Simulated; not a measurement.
# Lattice dynamics of SnO2 monolayer (1T)

Aim: the phonons of SnO2 monolayer (1T) at a cell relaxed beforehand at this level. After the zone centre comes a 6×6×1 q mesh on a 12×12×1 k mesh.

Main program and level: unnamed code; DFT PBE, scalar-relativistic, plane waves, PAW.

## (1) The starting structure

The cell holds 3 atoms: 1 Sn and 2 O. Cell: a = 3.228 Å, b = 3.228 Å, c = 28.308 Å, α = 90.0°, β = 90.0°, γ = 120.0°. Vacuum lies along c.

## (2) Linear response at the zone centre

The cell comes from relaxations at this level that are not shown. The zone centre comes first: it holds the modes that light can see, as far as symmetry allows. The response to a homogeneous field gives the Born charges and the dielectric tensor, and its change with displacement the Raman tensors.

Input file input.yaml:

```yaml
crystal:
  lattice:
    - [3.2275255344, 0.0, 0.0]
    - [-1.6137627672, 2.7951191042, 0.0]
    - [0.0, 0.0, 28.308]
  atoms:
    - { symbol: Sn, position: [0.0, 0.0, 0.3532570298] }
    - { symbol: O, position: [0.3333333333, 0.6666666667, 0.3889969845] }
    - { symbol: O, position: [0.6666666667, 0.3333333333, 0.3175170751] }
  periodic: [true, true, false]
kpoints:
  mp_grid: { grid: [12, 12, 1] }
hamiltonian:
  xc: pbe
scf:
  occupations: { method: fixed }
output:
  eigenvalues: true
phonons:
  method: dfpt
  dielectric: true
  raman: true
```

Run with:

```console
dft run input.yaml --threads 8 --pin off --max-ram 14336MiB --backend cpu --events-out ev --progress --plain --runs-dir out
```

Numbers of over 12 decimals in the logs are rounded to 6 here.

Output:

```text
Warning: phonons.dielectric: true without phonons.rigid_motions: the static dielectric tensor ε⁰ will be withheld (ε∞, Z* and the rows of modes are given); for a crystal or a slab, whose only rigid motions are the translations, set phonons.rigid_motions: translations
Warning: crystal.symmetry: narrowed to the stabiliser of the run's FFT grids — unitary ops 12 → 6. A phonons.method: dfpt run fills in the rows of the dynamical matrix that it does not solve by its symmetry operations, which is exact only for operations that map its FFT grids onto themselves: filled in by any other, the frequencies could depend on the order in which like atoms are typed, or, by more than the grids' own error, on where the crystal sits among the grids' points. Excluded: 6 operations. The run can therefore solve more perturbations, solve them on more k-points, or both, and cost more. [rest of the remark cut]
Engine: dft, aarch64-unknown-linux-gnu
Pseudopotentials: kind: paw
Pseudopotential: Sn, paw, valence charge 14, recommended cutoff 420 eV (normal), Sn.paw
Pseudopotential: O, paw, valence charge 6, recommended cutoff 420 eV (normal), O.paw
Functional definition: PBE
  parameter kappa = 0.804
  parameter beta = 0.066725
  exchange = pbe_x(kappa = kappa, mu = beta*pi^2/3)
  correlation = pbe_c(beta = beta)
Crystal: 3 atoms, lattice volume = 255.375 Å³
Basis set: ecut = 420 eV, 5075 PW (Γ), exchange–correlation on 48×48×384 points (8 copies of the dense FFT grid, shifted against one another)
Bands: 17, of which v1, the nominal top of the filled ones, is band 13 counted from 1 (12 counted from 0)
Symmetry: 12 space group operations
k-points: 43 of 144 (irreducible under 2 space group operations, time reversal used)
Non-local potential: Sn, projectors of the file, l = 0: 2, l = 1: 2, l = 2: 2, l = 3: 2
Non-local potential: O, projectors of the file, l = 0: 2, l = 1: 2, l = 2: 1
PAW form: soft (Blöchl's): semilocal exchange-correlation on the pseudo side does not see the compensation charge
PAW one-centre angular grid: Sn, 590 points (default); XC on 64 Gauss nodes
PAW one-centre angular grid: O, 110 points (default); XC on 64 Gauss nodes
Initial density: superposition of atomic densities (neutral atoms: chi_scale 0, normalization atom), corrected by the library's trained network
Initial wavefunctions: pseudopotential atomic-orbital guess
Functional: x = pbe(κ = 0.804, μ = 0.219515), c = pbe(β = 0.066725)
SCF iter   1: F=—  HF=-7158.521102 eV  |F-HF|=—  |Δ(HF+E_count)|=         —  Δρ=1.24e-3  dr2=2.52e-3  ethr=1.77e-3  ⟨swp⟩=7.1  Hψ=4419  notcnv=0  defer=86
preconditioner: auto → none  [insulator: Δε(μ)=2.602 eV  Ē_g=19.187 eV  n_scr=16 (ndim 8)  ℏωp=11.8 eV  f_vac=0.821  ε∞_Penn≈1.4]
SCF iter   2: F=—  HF=-7158.521271 eV  |F-HF|=—  |Δ(HF+E_count)|=   1.69e-4  Δρ=7.31e-4  dr2=6.55e-4  ethr=9.69e-6  ⟨swp⟩=5.3  Hψ=2713  notcnv=0  defer=86
SCF iter   3: F=—  HF=-7158.521230 eV  |F-HF|=—  |Δ(HF+E_count)|=   4.18e-5  Δρ=2.86e-4  dr2=9.72e-5  ethr=2.52e-6  ⟨swp⟩=3.4  Hψ=1453  notcnv=0  defer=86
SCF iter   4: F=—  HF=-7158.521318 eV  |F-HF|=—  |Δ(HF+E_count)|=   8.86e-5  Δρ=1.07e-4  dr2=1.37e-5  ethr=3.74e-7  ⟨swp⟩=2.8  Hψ=1512  notcnv=0  defer=86
SCF iter   5: F=—  HF=-7158.521352 eV  |F-HF|=—  |Δ(HF+E_count)|=   3.43e-5  Δρ=2.70e-5  dr2=1.04e-6  ethr=5.26e-8  ⟨swp⟩=3.4  Hψ=1713  notcnv=0  defer=86
SCF iter   6: F=—  HF=-7158.521363 eV  |F-HF|=—  |Δ(HF+E_count)|=   1.08e-5  Δρ=3.52e-6  dr2=1.59e-8  ethr=4.01e-9  ⟨swp⟩=3.6  Hψ=1864  notcnv=0  defer=86
SCF iter   7: F=—  HF=-7158.521363 eV  |F-HF|=—  |Δ(HF+E_count)|=   2.44e-7  Δρ=6.87e-7  dr2=1.01e-9  ethr=6.12e-11  ⟨swp⟩=3.3  Hψ=1709  notcnv=0  defer=86
SCF iter   8: F=-7158.521363 eV  HF=-7158.521363 eV  |F-HF|=5.09e-11  |Δ(HF+E_count)|=  4.58e-10  Δρ=1.71e-7  dr2=5.97e-11  ethr=1.00e-12  ⟨swp⟩=29.1  Hψ=9560  notcnv=0
SCF 1 converged in 8 iterations: F = -7158.521363 eV  dr2 = 5.97e-11
  greatest PAW one-centre occupation: 0.996 electrons in one spin orbital (limit 2), on the Sn atom at site 0 (counted from 0), in its partial waves of l = 2
DFPT response loops at Γ: preconditioner auto → none (the input reference at scf.mixing.eps_inf says where Resta's filter doesn't serve); β = 0.50; Broyden in place of MSR1
── the response to a field inside a basis, on 16×16×2 k-points: an SCF that follows is theirs, and a resumed run solves both again ──
Bands: 14, of which v1, the nominal top of the filled ones, is band 13 counted from 1 (12 counted from 0)
k-points: 136 of 512 (irreducible under 2 space group operations, time reversal used)
Initial density: handed on by an earlier stage of this run
Initial wavefunctions: pseudopotential atomic-orbital guess (no wavefunctions were taken with the density)
Eigensolver: Dense (136 Hₖ)
SCF iter   1: F=—  HF=-7158.521781 eV  |F-HF|=—  |Δ(HF+E_count)|=         —  Δρ=1.75e-4  dr2=1.44e-5  ethr=1.00e-1
preconditioner: auto → none  [insulator: Δε(μ)=2.667 eV  Ē_g=16.161 eV  n_scr=16 (ndim 8)  ℏωp=11.8 eV  f_vac=0.820  ε∞_Penn≈1.5]
SCF iter   2: F=—  HF=-7158.521786 eV  |F-HF|=—  |Δ(HF+E_count)|=   5.09e-6  Δρ=7.65e-5  dr2=4.83e-6  ethr=5.54e-8
SCF iter   3: F=—  HF=-7158.521788 eV  |F-HF|=—  |Δ(HF+E_count)|=   1.99e-6  Δρ=3.97e-5  dr2=1.18e-6  ethr=1.86e-8
SCF iter   4: F=—  HF=-7158.521788 eV  |F-HF|=—  |Δ(HF+E_count)|=   3.01e-7  Δρ=4.31e-6  dr2=1.62e-8  ethr=4.53e-9
SCF iter   5: F=—  HF=-7158.521788 eV  |F-HF|=—  |Δ(HF+E_count)|=   8.88e-9  Δρ=1.25e-6  dr2=1.31e-9  ethr=6.23e-11
SCF iter   6: F=-7158.521788 eV  HF=-7158.521788 eV  |F-HF|=3.64e-11  |Δ(HF+E_count)|=  9.53e-10  Δρ=6.90e-8  dr2=7.38e-12  ethr=5.05e-12
SCF 1 converged in 6 iterations: F = -7158.521788 eV  dr2 = 7.38e-12
DFPT response loops at Γ: mixed as the last ones told, above
DFPT response loops at Γ: mixed as the last ones told, above
DFPT response loops at Γ: mixed as the last ones told, above
SCF converged after 8 iterations
Free energy (F): -7158.521363 eV
Harris-Foulkes:  -7158.521363 eV  (|F-HF|=5.09e-11)
Internal energy: -7158.521363 eV  (E = F + TS)
E sigma→0 (E₀):  -7158.521363 eV
Fermi energy:    -8.318955 eV
--- Per-component energies (eV) ---
  E_band       = -503.905044
  E_kinetic    = 537.622396
  E_local      = -42833.012121  (includes V_loc(G=0)·N_el)
  E_nonlocal   = 66.359314
  E_hartree    = 21224.173925
  E_xc         = -526.974301
  E_vxc        = -281.115552  (∫ρ·V_xc dr)
  E_paw        = -4462.360035  (= ΣΔE_a)
  E_vpaw       = -442.111751  (= ΣTr[D̂ρ^β])
  E_aug_tail   = 0.004823  (compensation charges beyond the density's cutoff)
  E_ewald      = 18835.664636
  E_smearing   = -0.000000  (= −TS)
  E_closure    = 0.000000  (closes the sum)
  Σ components = -7158.521363   (vs F -7158.521363, Δ=0.00e0)
--- Band table (eV; the first three rows and the last of 43) ---
  k-point 0: bands = [... 9 lower, -9.4747, -9.0394, -9.0394, -8.8764, -5.7055, -2.5651, -0.2253, -0.2133]
  k-point 1: bands = [... 9 lower, -9.6670, -9.2611, -8.9462, -8.6735, -5.3593, -2.3173, -0.1220, -0.0750]
  k-point 2: bands = [... 9 lower, -10.0459, -9.4671, -8.8301, -8.5450, -4.5771, -1.7381, 0.1483, 0.3412]
  k-point 42: bands = [... 9 lower, -11.3945, -10.2059, -8.7565, -8.3190, -2.4242, 0.6905, 0.9572, 3.0105]
--- Phonons (Γ-DFPT): 6 representative perturbations + reference, on 43 of 144 k-points (Σ response iterations 29) ---
  ASR residual: 3.805e-4 → 0.000e0 eV/Å²; symmetrization residual: 6.535e-6 eV/Å²
  The last average, over the group as it would stand without the narrowing to the FFT grids, took up to 2.436e-6 eV/Å² of the zone centre's force constants
  ASR residual per site (eV/Å²): 3.81e-4 2.25e-4 2.30e-4
  Γ frequencies (cm⁻¹): 0.00 0.00 0.00 379.76 379.76 429.53 429.53 474.30 524.22
  ε∞ (high-frequency dielectric tensor):
        1.590680     0.000000     0.000000
        0.000000     1.590680     0.000000
        0.000000     0.000000     1.105777
  α∞ (the layer's polarisability for a field applied outside it; Å, Gaussian; ε∞ is over the cell's 28.308 Å):
        1.330612     0.000000     0.000000
        0.000000     1.330612     0.000000
        0.000000     0.000000     0.238282
  ε⁰ (static dielectric tensor): not given — the deck does not say what the cell's rigid motions are, and on a molecule in a box or a wire the rigid rotations would enter the sum over the modes at Γ. For a crystal or a slab, whose only rigid motions are the translations, set phonons.rigid_motions: translations.
  Born effective charges Z* (e; rows j = field, columns β = displacement):
    site 0:
         4.53280    0.00000    0.00000
         0.00000    4.53280    0.00000
         0.00000    0.00000    0.73400
    site 1:
        -2.26640    0.00000   -0.00000
         0.00000   -2.26640    0.00000
         0.00000    0.00000   -0.36700
    site 2:
        -2.26640    0.00000   -0.00000
         0.00000   -2.26640    0.00000
         0.00000    0.00000   -0.36700
  Z* charge neutrality: 7.292e-5 e pre-enforcement
  k-mesh period / interband length: 38.7 Å / 1.71 Å = 22.71 at k = (0.0000, 0.0000, 0.0000), direct gap 3.171 eV — 14 or more, which is no proof of convergence; an axis of the mesh has one division: compare the results on two meshes, or along an axis of vacuum in a longer cell
  Raman tensors (in the event stream and the table raman_tensors.tsv): an entry may err by 7.3e-3 Å², one of the second-order susceptibility by 2.8e-21 pm/V (basis, points and sum rule); their sum over the sites missed zero by 8.882e-16 Å² ahead of its enforcement
  optical modes at Γ without the LO–TO term, one row a degenerate level:
      ω (cm⁻¹)  modes    IR ((D/Å)²/amu)  static Raman (Å⁴/amu)  depolarisation
        379.76      2            37.6141                 0.0000               —
        429.53      2             0.0000                 4.8597           0.750
        474.30      1             0.0000                93.8155           0.096
        524.22      1             0.4932                 0.0000               —
```

The job ended after 5.5 min (8 threads of Arm Neoverse N1, shared host; peak memory 3.3 GiB).

Numbers from this step:

* gap on the k-mesh: 2.613 eV
* sum-rule residual before enforcement: 3.81e-4 eV/Å²
* miss of the charge sum rule: 7.29e-5 e
* point group: -3m
* area per atom: 3.007 Å²
* highest optical mode at the zone centre (no LO-TO term): 524.2 cm⁻¹
* lowest optical zone-centre mode: 379.8 cm⁻¹
* largest Born charge (third of the trace): 3.267 e

Without the LO-TO term. Patterns of degenerate modes are one choice out of their space. Modes at Γ, with each element's share of the kinetic energy:

| mode | frequency (cm⁻¹) | symmetry | Sn % | O % |
| --- | --- | --- | --- | --- |
| 1 | 0.0 | acoustic | 79 | 21 |
| 2 | 0.0 | acoustic | 79 | 21 |
| 3 | 0.0 | acoustic | 79 | 21 |
| 4 | 379.8 | Eu | 21 | 79 |
| 5 | 379.8 | Eu | 21 | 79 |
| 6 | 429.5 | Eg | 0 | 100 |
| 7 | 429.5 | Eg | 0 | 100 |
| 8 | 474.3 | A1g | 0 | 100 |
| 9 | 524.2 | A2u | 21 | 79 |

Displacements in mode 4 (379.8 cm⁻¹), the largest set to 1:
```
Sn1  0.00 -0.27  0.00
O2   0.00  1.00  0.00
O3   0.00  1.00  0.00
```

Displacements in mode 9 (524.2 cm⁻¹), the largest set to 1:
```
Sn1  0.00  0.00 -0.27
O2   0.00  0.00  1.00
O3   0.00  0.00  1.00
```

High-frequency dielectric tensor, averaged over the cell of height 28.3 Å or as lengthened by the program, vacuum included. Tensor:

|  | x | y | z |
| --- | --- | --- | --- |
| x | 1.591 | 0 | 0 |
| y | 0 | 1.591 | 0 |
| z | 0 | 0 | 1.106 |

Born charge (rows field, columns displacement) (e), principal values of the symmetric part by kind of site:

| atom | atoms with these values | low | middle | high | mean |
| --- | --- | --- | --- | --- | --- |
| Sn1 | 1 | 0.73 | 4.53 | 4.53 | 3.27 |
| O2 | 2 | -2.27 | -2.27 | -0.37 | -1.63 |

In full for O2:

```
-2.27  0.00  0.00
 0.00 -2.27  0.00
 0.00  0.00 -0.37
```

Transverse modes. Lines of the infrared spectrum (strongest = 100):

| position (cm⁻¹) | label | relative intensity |
| --- | --- | --- |
| 380 | Eu | 100 |
| 430 | Eg | 0.0 |
| 474 | A1g | 0.0 |
| 524 | A2u | 1.3 |

Activity x (w_L - w)^4 (n + 1)/w, 532 nm, 300 K. Raman lines, with heights relative to the strongest:

| position (cm⁻¹) | label | relative intensity |
| --- | --- | --- |
| 380 | Eu | 0.0 |
| 430 | Eg | 5.9 |
| 474 | A1g | 100 |
| 524 | A2u | 0.0 |

Before it was imposed, the acoustic sum rule was missed by 3.8e-4 eV/Å² and the charge sum rule by 7.3e-5 e. Small misses are needed for a sound result but don't prove that mesh and cutoff are converged. The lowest optical mode is real, 380 cm⁻¹.

(Part 1 of 2 ends here.)

[Logs are printed without paths, hosts, clocks, repeated set-up lines and the standing remarks that a program may print on its own settings, such as how far it seeks lower states.]

[Hosts, paths, dates, database ids (printed as entryN), source tags and the programs' standing remarks are cut or masked in the printed files.]
